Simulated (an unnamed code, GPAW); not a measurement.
# Cutoff, mesh and smearing for H/K(100)

Wanted: a convergence study on the slab H/K(100).

Calculated with GPAW 26.7.0 and the unnamed code; unnamed-code plane waves; slab in vacuum with a dipole correction, relaxation, in the first sound run; inputs show where later runs differ.

**1. The structure**

The cell holds 6 atoms: 5 K and 1 H. Its edges and angles: a = 5.230 Å, b = 5.230 Å, c = 28.960 Å, α = 90.0°, β = 90.0°, γ = 90.0°. Vacuum lies along c.

**2. Relaxing the atoms**

The atoms are relaxed first, since the surface dipole, and with it the work function, follows the positions of the outer layers. The lowest 2 atoms are held at bulk positions and keep their forces.

File input.yaml:

```yaml
crystal:
  lattice:
    - [5.23, 0.0, 0.0]
    - [0.0, 5.23, 0.0]
    - [0.0, 0.0, 28.96]
  atoms:
    - { symbol: K, position: [0.0, 0.0, 0.3107734807] }
    - { symbol: K, position: [0.5, 0.5, 0.401070442] }
    - { symbol: K, position: [0.0, 0.0, 0.4913674033] }
    - { symbol: K, position: [0.5, 0.5, 0.5816643646] }
    - { symbol: K, position: [0.0, 0.0, 0.671961326] }
    - { symbol: H, position: [0.5, 0.5, 0.6892265193] }
kpoints:
  mp_grid: { grid: [6, 6, 1] }
hamiltonian:
  xc: pbe
scf:
  occupations: { method: fermi_dirac, width: 0.1 }
efield:
  axis: 3
  dipole_correction: true
  ramp_width: 0.05
relax:
  f_tol: 0.02
  max_steps: 60
  constraints: [{ sites: [0, 1] }]
output:
  write_potential: true
  write_density: true
  volumetric_format: npy
```

Run with:

```console
$ dft run input.yaml --threads 2 --pin off --max-ram 4096MiB --backend cpu --events-out ev --progress --plain --runs-dir out
```

Numbers of over 12 decimals in the logs are rounded to 6 here.

The program printed:

```text
Engine: dft, aarch64-unknown-linux-gnu
Pseudopotentials: kind: paw
Pseudopotential: K, paw, valence charge 9, recommended cutoff 420 eV (normal), K.paw
Pseudopotential: H, paw, valence charge 1, recommended cutoff 420 eV (normal), H.paw
Functional definition: PBE
  parameter kappa = 0.804
  parameter beta = 0.066725
  exchange = pbe_x(kappa = kappa, mu = beta*pi^2/3)
  correlation = pbe_c(beta = beta)
Crystal: 6 atoms, lattice volume = 792.140 Å³
Basis set: ecut = 420 eV, 15561 PW (Γ), exchange–correlation on 72×72×400 points (8 copies of the dense FFT grid, shifted against one another)
Bands: 29, of which v1, the nominal top of the filled ones, is band 23 counted from 1 (22 counted from 0)
Symmetry: 8 space group operations
Space group: P4mm (ITA 99), of the structure as read, at distance tolerance 9.3e-5 Å
k-points: 10 of 36
Non-local potential: K, projectors of the file, l = 0: 3, l = 1: 2, l = 2: 2
Non-local potential: H, projectors of the file, l = 0: 2, l = 1: 1
PAW form: soft (Blöchl's): semilocal exchange-correlation on the pseudo side does not see the compensation charge
PAW one-centre angular grid: K, 110 points (default); XC on 64 Gauss nodes
PAW one-centre angular grid: H, 110 points (default); XC on 64 Gauss nodes
Initial density: superposition of atomic densities (neutral atoms: chi_scale 0, normalization atom), corrected by the library's trained network
Initial wavefunctions: pseudopotential atomic-orbital guess
Functional: x = pbe(κ = 0.804, μ = 0.219515), c = pbe(β = 0.066725)
SCF iter   1: F=—  HF=-7704.008205 eV  |F-HF|=—  |Δ(HF+E_count)|=         —  Δρ=8.55e-4  dr2=3.02e-2  ethr=1.77e-3  p=-0.136 e·Å  D=-3.10e-2 V/Å  ΔV_dip=0.90 eV  dr2_dipole=5.68e-3  V_vac-E_F(+/−)=3.17/2.27 eV  ⟨swp⟩=11.7  Hψ=1699  notcnv=0
efield: sawtooth ramp at fractional position 0.9750 (placed from the atoms, in the widest stretch of the axis that holds none; the zero of the levels goes with the place), width 0.0500; the density the first Hamiltonian is built on has a dipole p = -0.136 e·Å; the dipole correction subtracts the counter field D = -3.10e-2 V/Å, which shifts the + side's vacuum level by +0.90 eV against the − side's; the planar-averaged density in the ramp window peaks in size at 5.5e-6 e/Å³
preconditioner: auto → LDOS  [metal: Δε(μ)=0.066 eV  Ē_g=2.252 eV  σ=0.100 eV  W_gap=0.16  n_scr=58 (ndim 8)  ℏωp=3.2 eV  f_vac=0.498  D(μ)=3.97/eV (n_scr^D=8)  β→1.0]
SCF iter   2: F=—  HF=-7704.016221 eV  |F-HF|=—  |Δ(HF+E_count)|=   8.02e-3  Δρ=6.10e-4  dr2=5.74e-3  ethr=6.56e-5  p=-0.099 e·Å  D=-2.25e-2 V/Å  ΔV_dip=0.65 eV  dr2_dipole=4.82e-4  V_vac-E_F(+/−)=2.94/2.28 eV  ⟨swp⟩=2.0  Hψ=586  notcnv=0
SCF iter   3: F=—  HF=-7704.015840 eV  |F-HF|=—  |Δ(HF+E_count)|=   3.81e-4  Δρ=3.88e-4  dr2=2.10e-3  ethr=1.25e-5  p=-0.114 e·Å  D=-2.60e-2 V/Å  ΔV_dip=0.75 eV  dr2_dipole=1.99e-5  V_vac-E_F(+/−)=3.03/2.28 eV  ⟨swp⟩=2.0  Hψ=517  notcnv=0
SCF iter   4: F=—  HF=-7704.015575 eV  |F-HF|=—  |Δ(HF+E_count)|=   2.65e-4  Δρ=1.26e-4  dr2=4.82e-4  ethr=4.56e-6  p=-0.113 e·Å  D=-2.59e-2 V/Å  ΔV_dip=0.75 eV  dr2_dipole=1.21e-4  V_vac-E_F(+/−)=3.03/2.28 eV  ⟨swp⟩=2.0  Hψ=439  notcnv=0
SCF iter   5: F=—  HF=-7704.015529 eV  |F-HF|=—  |Δ(HF+E_count)|=   4.59e-5  Δρ=2.91e-5  dr2=5.00e-5  ethr=1.05e-6  p=-0.111 e·Å  D=-2.53e-2 V/Å  ΔV_dip=0.73 eV  dr2_dipole=2.66e-5  V_vac-E_F(+/−)=3.01/2.28 eV  ⟨swp⟩=2.0  Hψ=465  notcnv=0
SCF iter   6: F=-7704.015523 eV  HF=-7704.015527 eV  |F-HF|=4.22e-6  |Δ(HF+E_count)|=   2.53e-6  Δρ=2.02e-5  dr2=4.45e-6  ethr=2.17e-8  p=-0.109 e·Å  D=-2.49e-2 V/Å  ΔV_dip=0.72 eV  dr2_dipole=1.16e-6  V_vac-E_F(+/−)=3.00/2.28 eV  ⟨swp⟩=9.8  Hψ=2415  notcnv=0
SCF 1 converged in 6 iterations: F = -7704.015523 eV  dr2 = 4.45e-6
  greatest PAW one-centre occupation: 0.988 electrons in one spin orbital (limit 2), on the K atom at site 2 (counted from 0), in its partial waves of l = 0
relax step   1: F+E_penalty+E_count = -7704.01552259 eV  Δ(F+E_penalty+E_count) = +0.000e0 eV  max|allowed force component| = 4.652e-1 eV/Å  Δτ_max = 0.0000 Å  (6 SCF iters, dr2 threshold 1.00e-5 eV, accepted)
Initial density: handed on by an earlier stage of this run
Initial wavefunctions: those handed on with the density
iter 1 solved again at ethr=3.60e-4 eV; its pass at ethr=3.10e-3 eV (dr2=1.66e-1 eV) is discarded
SCF iter   1: F=—  HF=-7704.119087 eV  |F-HF|=—  |Δ(HF+E_count)|=         —  Δρ=1.30e-3  dr2=8.75e-2  ethr=3.60e-4  p=-0.109 e·Å  D=-2.49e-2 V/Å  ΔV_dip=0.72 eV  dr2_dipole=5.25e-2  V_vac-E_F(+/−)=2.97/2.25 eV  ⟨swp⟩=1.0  Hψ=1050  notcnv=0
efield: sawtooth ramp at fractional position 0.9750 (handed on by an earlier solve), width 0.0500; the density the first Hamiltonian is built on has a dipole p = -0.109 e·Å; the dipole correction subtracts the counter field D = -2.49e-2 V/Å, which shifts the + side's vacuum level by +0.72 eV against the − side's; the planar-averaged density in the ramp window peaks in size at 9.7e-7 e/Å³
eigensolver tolerance schedule: the retry pair's looser diagonalisation over-reported the residual by 0.89 of it (diagonalisation noise at 0.13 of the residual, at the tolerance the schedule requests for it); recorded, not acted on — ethr = c·dr2/N_el stays at c = 1.0e-1
preconditioner: auto → LDOS  [metal: Δε(μ)=0.065 eV  Ē_g=2.291 eV  σ=0.100 eV  W_gap=0.16  n_scr=58 (ndim 8)  ℏωp=3.2 eV  f_vac=0.493  D(μ)=4.00/eV (n_scr^D=8)  β→1.0]
SCF iter   2: F=—  HF=-7704.097922 eV  |F-HF|=—  |Δ(HF+E_count)|=   2.12e-2  Δρ=6.33e-4  dr2=6.81e-3  ethr=1.90e-4  p=0.024 e·Å  D=5.39e-3 V/Å  ΔV_dip=-0.16 eV  dr2_dipole=1.35e-6  V_vac-E_F(+/−)=2.12/2.27 eV  ⟨swp⟩=3.3  Hψ=605  notcnv=0
SCF iter   3: F=—  HF=-7704.096832 eV  |F-HF|=—  |Δ(HF+E_count)|=   1.09e-3  Δρ=3.44e-4  dr2=1.31e-3  ethr=1.48e-5  p=0.004 e·Å  D=9.46e-4 V/Å  ΔV_dip=-0.03 eV  dr2_dipole=5.58e-6  V_vac-E_F(+/−)=2.25/2.28 eV  ⟨swp⟩=2.0  Hψ=512  notcnv=0
SCF iter   4: F=—  HF=-7704.096482 eV  |F-HF|=—  |Δ(HF+E_count)|=   3.51e-4  Δρ=5.98e-5  dr2=1.66e-4  ethr=2.84e-6  p=0.008 e·Å  D=1.87e-3 V/Å  ΔV_dip=-0.05 eV  dr2_dipole=3.11e-5  V_vac-E_F(+/−)=2.22/2.28 eV  ⟨swp⟩=2.0  Hψ=497  notcnv=0
SCF iter   5: F=—  HF=-7704.096489 eV  |F-HF|=—  |Δ(HF+E_count)|=   7.10e-6  Δρ=3.03e-5  dr2=7.57e-5  ethr=3.60e-7  p=0.008 e·Å  D=1.89e-3 V/Å  ΔV_dip=-0.05 eV  dr2_dipole=1.58e-5  V_vac-E_F(+/−)=2.22/2.28 eV  ⟨swp⟩=2.0  Hψ=338  notcnv=0
SCF iter   6: F=-7704.096490 eV  HF=-7704.096490 eV  |F-HF|=9.99e-8  |Δ(HF+E_count)|=   1.32e-6  Δρ=6.65e-6  dr2=5.69e-7  ethr=2.94e-8  p=0.009 e·Å  D=1.97e-3 V/Å  ΔV_dip=-0.06 eV  dr2_dipole=3.66e-8  V_vac-E_F(+/−)=2.22/2.28 eV  ⟨swp⟩=9.9  Hψ=2272  notcnv=0
SCF 2 converged in 6 iterations: F = -7704.096490 eV  dr2 = 5.69e-7
relax step   2: F+E_penalty+E_count = -7704.09648983 eV  Δ(F+E_penalty+E_count) = -8.097e-2 eV  max|allowed force component| = 2.305e-1 eV/Å  Δτ_max = 0.1798 Å  (6 SCF iters, dr2 threshold 1.35e-5 eV, accepted)
SCF iter   1: F=—  HF=-7704.110258 eV  |F-HF|=—  |Δ(HF+E_count)|=         —  Δρ=1.84e-4  dr2=2.52e-3  ethr=1.30e-4  p=0.009 e·Å  D=1.97e-3 V/Å  ΔV_dip=-0.06 eV  dr2_dipole=2.13e-3  V_vac-E_F(+/−)=2.22/2.27 eV  ⟨swp⟩=3.2  Hψ=605  notcnv=0
efield: sawtooth ramp at fractional position 0.9750 (handed on by an earlier solve), width 0.0500; the density the first Hamiltonian is built on has a dipole p = 0.009 e·Å; the dipole correction subtracts the counter field D = 1.97e-3 V/Å, which shifts the + side's vacuum level by -0.06 eV against the − side's; the planar-averaged density in the ramp window peaks in size at 1.1e-6 e/Å³
preconditioner: auto → LDOS  [metal: Δε(μ)=0.075 eV  Ē_g=2.330 eV  σ=0.100 eV  W_gap=0.19  n_scr=58 (ndim 8)  ℏωp=3.2 eV  f_vac=0.495  D(μ)=4.02/eV (n_scr^D=8)  β→1.0]
SCF iter   2: F=—  HF=-7704.110034 eV  |F-HF|=—  |Δ(HF+E_count)|=   2.24e-4  Δρ=1.26e-4  dr2=9.71e-4  ethr=5.48e-6  p=0.026 e·Å  D=5.93e-3 V/Å  ΔV_dip=-0.17 eV  dr2_dipole=4.36e-4  V_vac-E_F(+/−)=2.11/2.28 eV  ⟨swp⟩=2.1  Hψ=558  notcnv=0
SCF iter   3: F=—  HF=-7704.109975 eV  |F-HF|=—  |Δ(HF+E_count)|=   5.85e-5  Δρ=4.72e-5  dr2=1.90e-4  ethr=2.11e-6  p=0.024 e·Å  D=5.49e-3 V/Å  ΔV_dip=-0.16 eV  dr2_dipole=6.01e-5  V_vac-E_F(+/−)=2.12/2.28 eV  ⟨swp⟩=2.0  Hψ=440  notcnv=0
SCF iter   4: F=—  HF=-7704.109972 eV  |F-HF|=—  |Δ(HF+E_count)|=   3.37e-6  Δρ=4.85e-5  dr2=4.87e-5  ethr=4.13e-7  p=0.024 e·Å  D=5.59e-3 V/Å  ΔV_dip=-0.16 eV  dr2_dipole=1.55e-5  V_vac-E_F(+/−)=2.12/2.28 eV  ⟨swp⟩=2.0  Hψ=440  notcnv=0
SCF iter   5: F=-7704.109966 eV  HF=-7704.109967 eV  |F-HF|=9.36e-7  |Δ(HF+E_count)|=   5.18e-6  Δρ=6.03e-6  dr2=1.44e-6  ethr=7.22e-9  p=0.024 e·Å  D=5.57e-3 V/Å  ΔV_dip=-0.16 eV  dr2_dipole=1.13e-7  V_vac-E_F(+/−)=2.12/2.28 eV  ⟨swp⟩=10.8  Hψ=2432  notcnv=0
SCF 3 converged in 5 iterations: F = -7704.109966 eV  dr2 = 1.44e-6
relax step   3: F+E_penalty+E_count = -7704.10996584 eV  Δ(F+E_penalty+E_count) = -1.348e-2 eV  max|allowed force component| = 1.996e-1 eV/Å  Δτ_max = 0.0508 Å  (5 SCF iters, dr2 threshold 3.32e-6 eV, accepted)
[...]
relax step   4: F+E_penalty+E_count = -7704.13916453 eV  Δ(F+E_penalty+E_count) = -2.920e-2 eV  max|allowed force component| = 4.883e-2 eV/Å  Δτ_max = 0.1944 Å  (6 SCF iters, dr2 threshold 9.79e-6 eV, accepted)
SCF iter   1: F=—  HF=-7704.140686 eV  |F-HF|=—  |Δ(HF+E_count)|=         —  Δρ=2.20e-4  dr2=2.59e-3  ethr=2.86e-5  p=0.065 e·Å  D=1.48e-2 V/Å  ΔV_dip=-0.43 eV  dr2_dipole=1.37e-3  V_vac-E_F(+/−)=1.86/2.29 eV  ⟨swp⟩=3.0  Hψ=588  notcnv=0
efield: sawtooth ramp at fractional position 0.9750 (handed on by an earlier solve), width 0.0500; the density the first Hamiltonian is built on has a dipole p = 0.065 e·Å; the dipole correction subtracts the counter field D = 1.48e-2 V/Å, which shifts the + side's vacuum level by -0.43 eV against the − side's; the planar-averaged density in the ramp window peaks in size at 1.3e-6 e/Å³
preconditioner: auto → LDOS  [metal: Δε(μ)=0.067 eV  Ē_g=2.356 eV  σ=0.100 eV  W_gap=0.17  n_scr=58 (ndim 8)  ℏωp=3.2 eV  f_vac=0.498  D(μ)=4.04/eV (n_scr^D=8)  β→1.0]
SCF iter   2: F=—  HF=-7704.140291 eV  |F-HF|=—  |Δ(HF+E_count)|=   3.95e-4  Δρ=8.60e-5  dr2=4.78e-4  ethr=5.62e-6  p=0.050 e·Å  D=1.15e-2 V/Å  ΔV_dip=-0.33 eV  dr2_dipole=2.30e-4  V_vac-E_F(+/−)=1.95/2.29 eV  ⟨swp⟩=2.0  Hψ=388  notcnv=0
SCF iter   3: F=—  HF=-7704.140287 eV  |F-HF|=—  |Δ(HF+E_count)|=   4.18e-6  Δρ=5.79e-5  dr2=3.07e-5  ethr=1.04e-6  p=0.049 e·Å  D=1.13e-2 V/Å  ΔV_dip=-0.33 eV  dr2_dipole=4.17e-8  V_vac-E_F(+/−)=1.95/2.28 eV  ⟨swp⟩=2.0  Hψ=467  notcnv=0
SCF iter   4: F=—  HF=-7704.140151 eV  |F-HF|=—  |Δ(HF+E_count)|=   1.35e-4  Δρ=2.11e-5  dr2=3.59e-6  ethr=6.68e-8  p=0.049 e·Å  D=1.11e-2 V/Å  ΔV_dip=-0.32 eV  dr2_dipole=9.61e-8  V_vac-E_F(+/−)=1.96/2.28 eV  ⟨swp⟩=2.0  Hψ=538  notcnv=0
SCF iter   5: F=—  HF=-7704.140151 eV  |F-HF|=—  |Δ(HF+E_count)|=   7.82e-7  Δρ=3.34e-6  dr2=6.99e-7  ethr=7.79e-9  p=0.049 e·Å  D=1.11e-2 V/Å  ΔV_dip=-0.32 eV  dr2_dipole=1.41e-7  V_vac-E_F(+/−)=1.96/2.28 eV  ⟨swp⟩=2.0  Hψ=526  notcnv=0
SCF iter   6: F=-7704.140151 eV  HF=-7704.140151 eV  |F-HF|=1.85e-8  |Δ(HF+E_count)|=   1.27e-7  Δρ=2.13e-6  dr2=6.01e-8  ethr=2.17e-10  p=0.049 e·Å  D=1.11e-2 V/Å  ΔV_dip=-0.32 eV  dr2_dipole=2.20e-9  V_vac-E_F(+/−)=1.96/2.28 eV  ⟨swp⟩=8.6  Hψ=1954  notcnv=0
SCF 5 converged in 6 iterations: F = -7704.140151 eV  dr2 = 6.01e-8
relax step   5: F+E_penalty+E_count = -7704.14015070 eV  Δ(F+E_penalty+E_count) = -9.862e-4 eV  max|allowed force component| = 8.585e-3 eV/Å  Δτ_max = 0.0322 Å  (6 SCF iters, accepted)
NSCF: frozen V_eff on 10 k-points
the band table was solved once a step of the walk had ended and its energy, with any forces and stress, was formed, with the checks that follow a solve (1686 applications of the Hamiltonian). They found nothing against the state; the energy, forces and stress were not computed again (output.eigenvalues in the input reference)
WARN: The output density's exchange-correlation potential varies sharply where the density is thin. Do not read a vacuum level from v_tot or v_xc, or from such a field of the output density. On a cell that repeats whose density bears no net charge and no dipole along the vacuum's axis use v_es (v_loc + v_h of the components); under efield.dipole_correction with no amplitude use v_es + v_field, which holds any externa [...]
SCF converged after 6 iterations
Free energy (F): -7704.140151 eV
Harris-Foulkes:  -7704.140151 eV  (|F-HF|=1.85e-8)
Internal energy: -7704.010851 eV  (E = F + TS)
E sigma→0 (E₀):  -7704.075501 eV
Entropy (-TS):   -0.129299 eV (-21.550 meV/atom)
Fermi energy:    -0.288705 eV
Dipole field:    D = 0.011143 V/Å  (p = 0.048781 e·Å, saw-weighted, corrected)
Work function:   Φ+ = 1.9590 eV   Φ− = 2.2816 eV
Levels:          The Fermi level and band energies are counted from a zero that moves with the ramp; work functions are not
--- Per-component energies (eV) ---
  E_band       = -815.370230
  E_kinetic    = 1273.054648
  E_local      = -13652.818022  (includes V_loc(G=0)·N_el)
  E_nonlocal   = 65.367454
  E_hartree    = 6234.984608
  E_xc         = -677.384937
  E_vxc        = -826.230411  (∫ρ·V_xc dr)
  E_paw        = -3909.460002  (= ΣΔE_a)
  E_vpaw       = -144.731081  (= ΣTr[D̂ρ^β])
  E_aug_tail   = -0.001036  (compensation charges beyond the density's cutoff)
  E_efield     = 0.000272  (sawtooth field / dipole correction)
  E_vefield    = 0.015085  (∫n·V_field dr)
  E_ewald      = 2962.246164
  E_smearing   = -0.129299  (= −TS)
  E_closure    = 0.000000  (closes the sum)
  Σ components = -7704.140151   (vs F -7704.140151, Δ=0.00e0)
--- Forces (eV/Å), atoms counted from 1 ---
  atom   1  K     -0.00000000     0.00000000    -0.02519026
  atom   2  K      0.00000000    -0.00000000     0.02465229
  atom   3  K     -0.00000000    -0.00000000    -0.00258389
  atom   4  K      0.00000000     0.00000000     0.00272492
  atom   5  K      0.00000000    -0.00000000     0.00858472
  atom   6  H     -0.00000000     0.00000000    -0.00817880
  max |Σ_I F_I| component: 8.99e-6 eV/Å
--- Band table (eV; the first three rows and the last of 10) ---
  k-point 0: bands = [... 19 lower, -15.5786, -2.9363, -2.1651, -1.4527, -0.5194, 0.4426, 0.8550, 1.3507, ... 2 higher]
  k-point 1: bands = [... 19 lower, -15.5781, -2.8310, -1.9990, -1.3029, -0.3907, 0.5189, 0.9098, 1.2049, ... 2 higher]
  k-point 2: bands = [... 19 lower, -15.5773, -2.5832, -1.5152, -0.8804, -0.1004, 0.2352, 0.4841, 0.9055, ... 2 higher]
  k-point 9: bands = [... 19 lower, -15.5772, -2.2767, 0.3081, 0.4925, 0.5541, 0.5541, 0.7136, 0.8716, ... 2 higher]
--- Relaxed structure (5 steps of the walk, 5 accepted, 0 SCFs on fresh bases) ---
  F+E_penalty+E_count = -7704.14015070 eV   max|allowed force component| = 8.585e-3 eV/Å
  atoms:
    - { symbol: K, position: [0.0, 0.0, 0.3107734807] }
    - { symbol: K, position: [0.500000, 0.500000, 0.401070442] }
    - { symbol: K, position: [4.011311645426249e-18, 0, 0.495096] }
    - { symbol: K, position: [0.500000, 0.500000, 0.589601] }
    - { symbol: K, position: [6.913619569702225e-18, 0, 0.678388] }
    - { symbol: H, position: [0.500000, 0.500000, 0.680578] }
```

The job ended after 38 s (2 threads of Arm Neoverse V2, shared host; peak memory 0.75 GiB).

The steps of the relaxation:

```tsv
step	energy less that of the first step (eV)	largest force component (eV/Å)
1	0.0000	0.4652
2	-0.0810	0.2305
3	-0.0944	0.1996
4	-0.1236	0.0488
5	-0.1246	0.0086
```

The run keeps the 8 symmetry operations that it works with, so distortions that break them were not tested.

The atoms that moved most (Å):

```tsv
atom	dx	dy	dz	length
H6	0.000	0.000	-0.250	0.250
K4	0.000	0.000	0.230	0.230
K5	0.000	0.000	0.186	0.186
K3	0.000	0.000	0.108	0.108
```

The relaxed structure:

```cif
data_structure
_symmetry_space_group_name_H-M 'P 1'
_symmetry_Int_Tables_number 1
_cell_length_a 5.2300
_cell_length_b 5.2300
_cell_length_c 28.9600
_cell_angle_alpha 90.000
_cell_angle_beta 90.000
_cell_angle_gamma 90.000
_cell_volume 792.14
loop_
_atom_site_label
_atom_site_type_symbol
_atom_site_fract_x
_atom_site_fract_y
_atom_site_fract_z
_atom_site_occupancy
K1 K 0.00000 0.00000 0.31077 1
K2 K 0.50000 0.50000 0.40107 1
K3 K 0.00000 0.00000 0.49510 1
K4 K 0.50000 0.50000 0.58960 1
K5 K 0.00000 0.00000 0.67839 1
H6 H 0.50000 0.50000 0.68058 1
```

Numbers from this step:

```yaml
free_energy: -7704.1402 eV
smearing_term_ts: 0.1293 eV
symmetry_operations: 8
upper_work_function: 1.959 eV
lower_work_function: 2.282 eV
dipole_along_the_normal: 0.04878 e·Å
dipole_field: 0.01114 V/Å
vacuum_level_above: 1.670 eV
vacuum_level_below: 1.993 eV
```

The electrostatic potential energy of an electron (with the applied field's), less the Fermi level, planar mean oscillates, so the rows of the table below give means over windows of 2.75 Å about each position, cut where the curve ends. Its maxima inside the range that stand out by 2 % of the span (Å: eV): 0.9: 2.28, 10.3: 0.908, 13.0: 1.01, 15.8: 1.15, 18.4: 0.834. Its minima: 9.0: -2.82, 11.6: -2.61, 14.3: -2.67, 17.1: -2.66, 19.7: -3.24.

The electrostatic potential energy of an electron (with the applied field's), less the Fermi level, planar mean by z; means over each step:

z (Å), electrostatic potential energy of an electron (with the applied field's), less the Fermi level, planar mean (eV) and a bar from the least value:
```
     1.38       2.26 ##############################
     4.12       2.27 ##############################
     6.88       1.74 #########################
     9.62      -0.74 
    12.38      -0.58 ##
    15.12      -0.52 ##
    17.88      -0.77 
    20.62       0.05 ########
    23.38       1.95 ###########################
    26.12       1.96 ###########################
```

The valence density, planar mean oscillates, so the rows of the table below give means over windows of 2.68 Å about each position, cut where the curve ends. Its maxima inside the range that stand out by 2 % of the span (Å: e/Å³): 9.0: 0.265, 11.6: 0.266, 14.3: 0.266, 17.1: 0.267, 19.7: 0.304. Its minima: 10.3: 0.0256, 13.0: 0.0220, 15.6: 0.0226, 18.4: 0.0243.

The valence density, planar mean by z; means over each step:

```tsv
z (Å)	valence density, planar mean (e/Å³)
1.34	1.4e-6
4.02	1.0e-4
6.70	0.00535
9.38	0.122
12.06	0.123
14.74	0.122
17.42	0.124
20.10	0.131
22.78	6.0e-4
25.46	2.7e-6
```

The relaxation lowered the energy of the cell by 0.125 eV.

[end of part 1 of 2]

[Logs are printed without paths, hosts, clocks, repeated set-up lines and the standing remarks that a program may print on its own settings, such as how far it seeks lower states.]

[Hosts, paths, dates, database ids (printed as entryN), source tags and the programs' standing remarks are cut or masked in the printed files.]
